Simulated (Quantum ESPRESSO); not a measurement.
# MnF2 (C2/m) in Quantum ESPRESSO: a run that goes wrong, beside a sound one

A flawed run on MnF2 and a sound one for comparison.

All numbers are computed with Quantum ESPRESSO 7.5; they aren't measurements. Logs are shortened: lines on timing, memory, paths and dates and some standing lists are left out, and cuts for length are marked.

**1. Starting point**

It takes space group C2/m (No. 12, monoclinic). The conventional cell has a = 5.440 Å, b = 3.335 Å, c = 3.836 Å, α = 90.00°, β = 90.04°, γ = 90.00°. Around Mn (site symmetry 2/m) lie 6 F at 2.03 to 2.25 Å. F (site symmetry m) has 3 Mn at 2.03 to 2.25 Å as nearest neighbours.

The cell comes from a database or a generator and needn't be the stable form of this composition.

**2. A run with an altered input**

File pw.in:

```
&CONTROL
  calculation = 'scf'
  prefix = 'pwscf'
  outdir = './tmp'
  pseudo_dir = './pseudo'
  tprnfor = .true.
  disk_io = 'nowf'
/
&SYSTEM
  ibrav = 0
  nat = 3
  ntyp = 2
  ecutwfc = 45
  ecutrho = 360
  nbnd = 25
  occupations = 'smearing'
  smearing = 'gaussian'
  degauss = 0.00367493
  nosym = .true.
/
&ELECTRONS
  conv_thr = 1.2d-07
  electron_maxstep = 2
  mixing_beta = 0.3
  mixing_ndim = 12
/
ATOMIC_SPECIES
Mn    54.9380 mn_lda_v1.5.uspp.F.UPF
F     18.9984 f_lda_v1.4.uspp.F.UPF
CELL_PARAMETERS angstrom
   2.7198655400   -1.6673316800    0.0000000000
   2.7198655400    1.6673316800    0.0000000000
  -0.0026777400    0.0000000000    3.8355807600
ATOMIC_POSITIONS crystal
Mn     0.0000000000    0.0000000000    0.0000000000
F      0.6879000000    0.6879000000    0.2889000000
F      0.3121000000    0.3121000000    0.7111000000
K_POINTS automatic
7 7 5 0 0 0
HUBBARD {ortho-atomic}
U Mn-3d 5.0
```

Potentials or basis: GBRV 1.5 LDA.

The run is started by

```bash
$ OMP_NUM_THREADS=1 pw.x -in pw.in > pw.out
```

pw.out:

```text
This program is part of the open-source Quantum ESPRESSO suite
     for quantum simulation of materials; please cite
         "P. Giannozzi et al., J. Phys.:Condens. Matter 21 395502 (2009);
         "P. Giannozzi et al., J. Phys.:Condens. Matter 29 465901 (2017);
         "P. Giannozzi et al., J. Chem. Phys. 152 154105 (2020);
     in publications or presentations arising from this work. More details at

     G-vector sticks info
     --------------------
     sticks:   dense  smooth     PW     G-vecs:    dense   smooth      PW
     Sum         933     457    155                27071     9543    1767

     Using Slab Decomposition

     bravais-lattice index     =            0
     lattice parameter (alat)  =       6.0287  a.u.
     unit-cell volume          =     234.7617 (a.u.)^3
     number of atoms/cell      =            3
[... 124 lines left out ...]
       0.000  0.587  0.001 -0.561  0.584
       0.657  0.000  0.754  0.002  0.000
     occupation matrix ns (before diag.):
       0.811 -0.058  0.000  0.032  0.000
      -0.058  0.362 -0.000 -0.339 -0.000
       0.000 -0.000  0.363 -0.000  0.325
       0.032 -0.339 -0.000  0.577 -0.000
       0.000 -0.000  0.325 -0.000  0.453

     Number of occupied Hubbard levels =    5.1304

     total energy              =    -307.84300239 Ry
     estimated scf accuracy    <       0.47630607 Ry

     iteration #  2     ecut=    45.00 Ry     beta= 0.30
     Davidson diagonalization with overlap
     ethr =  1.64E-03,  avg # of iterations =  2.0

     total energy              =    -307.97358533 Ry
     estimated scf accuracy    <       0.09079694 Ry

     End of self-consistent calculation

     convergence NOT achieved after   2 iterations: stopping

=------------------------------------------------------------------------------=
   JOB DONE.
=------------------------------------------------------------------------------=
```

It took 9.1 s on 1 thread of Arm Neoverse V2, shared host; peak memory 0.19 GiB.

No converged result was reached. The fault, put in on purpose: too few SCF iterations.

**3. Single point, LDA+U**

pw.in, as its differences from that of step 2:

```diff
@@ -6,3 +6,3 @@
   tprnfor = .true.
-  disk_io = 'nowf'
+  disk_io = 'low'
 /
@@ -22,5 +22,7 @@
   conv_thr = 1.2d-07
-  electron_maxstep = 2
+  electron_maxstep = 120
   mixing_beta = 0.3
   mixing_ndim = 12
+  startingpot = 'file'
+  mixing_fixed_ns = 5
 /
```

File pp_density.in:

```
&INPUTPP
  prefix = 'pwscf'
  outdir = './tmp'
  filplot = 'density.dat'
  plot_num = 0
/
&PLOT
  nfile = 1
  filepp(1) = 'density.dat'
  iflag = 3
  output_format = 6
  fileout = 'density.cube'
/
```

File pp_potential.in:

```
&INPUTPP
  prefix = 'pwscf'
  outdir = './tmp'
  filplot = 'potential.dat'
  plot_num = 11
/
&PLOT
  nfile = 1
  filepp(1) = 'potential.dat'
  iflag = 3
  output_format = 6
  fileout = 'potential.cube'
/
```

File start.in:

```
&CONTROL
  calculation = 'scf'
  prefix = 'pwscf'
  outdir = './tmp'
  pseudo_dir = './pseudo'
  disk_io = 'nowf'
/
&SYSTEM
  ibrav = 0
  nat = 3
  ntyp = 2
  ecutwfc = 45
  ecutrho = 360
  nbnd = 25
  occupations = 'smearing'
  smearing = 'gaussian'
  degauss = 0.00367493
  nosym = .true.
/
&ELECTRONS
  conv_thr = 1.2d-07
  electron_maxstep = 1
  mixing_beta = 0.3
  mixing_ndim = 12
  scf_must_converge = .false.
/
ATOMIC_SPECIES
Mn    54.9380 mn_lda_v1.5.uspp.F.UPF
F     18.9984 f_lda_v1.4.uspp.F.UPF
CELL_PARAMETERS angstrom
   2.7198655400   -1.6673316800    0.0000000000
   2.7198655400    1.6673316800    0.0000000000
  -0.0026777400    0.0000000000    3.8355807600
ATOMIC_POSITIONS crystal
Mn     0.0000000000    0.0000000000    0.0000000000
F      0.6879000000    0.6879000000    0.2889000000
F      0.3121000000    0.3121000000    0.7111000000
K_POINTS automatic
7 7 5 0 0 0
HUBBARD {ortho-atomic}
U Mn-3d 5.0
```

File occup.txt:

```
 0.7788 -0.1704  0.3410 -0.0075  0.1039
-0.1704  0.3698  0.1007 -0.4154  0.0503
 0.3410  0.1007  0.4213 -0.1153 -0.1528
-0.0075 -0.4154 -0.1153  0.5881 -0.2349
 0.1039  0.0503 -0.1528 -0.2349  0.3420
 0.0000  0.0000  0.0000  0.0000  0.0000
 0.0000  0.0000  0.0000  0.0000  0.0000
 0.0000  0.0000  0.0000  0.0000  0.0000
 0.0000  0.0000  0.0000  0.0000  0.0000
 0.0000  0.0000  0.0000  0.0000  0.0000
 0.0000  0.0000  0.0000  0.0000  0.0000
 0.0000  0.0000  0.0000  0.0000  0.0000
 0.0000  0.0000  0.0000  0.0000  0.0000
 0.0000  0.0000  0.0000  0.0000  0.0000
 0.0000  0.0000  0.0000  0.0000  0.0000
```

Potentials or basis: GBRV 1.5 LDA.

The run is started by

```bash
$ OMP_NUM_THREADS=1 pw.x -in start.in > start.out
$ cp occup.txt tmp/pwscf.save/occup.txt
$ OMP_NUM_THREADS=1 pw.x -in pw.in > pw.out
$ OMP_NUM_THREADS=1 pp.x -in pp_density.in > pp_density.out
$ OMP_NUM_THREADS=1 pp.x -in pp_potential.in > pp_potential.out
```

Run time: 5.7 min. Hardware: 1 thread of Arm Neoverse V2, shared host; peak memory 0.2 GiB.

The run converged. Its results:

```
Free energy            : -4190.5211 eV
Largest force          : 2.184 eV/Å
Band gap on the k mesh : none (metal or under the smearing width)
```

Forces on the atoms (eV/Å):
```
Mn   0.000  0.000  0.000
F   -0.372  0.031 -2.152
F    0.372 -0.031  2.152
```

Levels at points of the mesh, in eV from the Fermi level:
```
           k point  band 12  band 13  band 14  band 15  band 16  band 17
(0.00, 0.00, 0.00)    -3.13    -2.00    -1.47    -0.10     1.84     2.77
```

Eigenvalues of the final occupation matrices:
| site | spin | trace | eigenvalues |
| --- | --- | --- | --- |
| Mn 1 3d | each | 2.71 | 0.08 0.12 0.53 0.99 1.00 |

Caveat: the k mesh is coarse; an odd number of electrons without spin polarisation forces a metal; a magnetic or distorted state may lie lower; the run has no spin polarisation; U without spin polarisation on a metal has little footing.
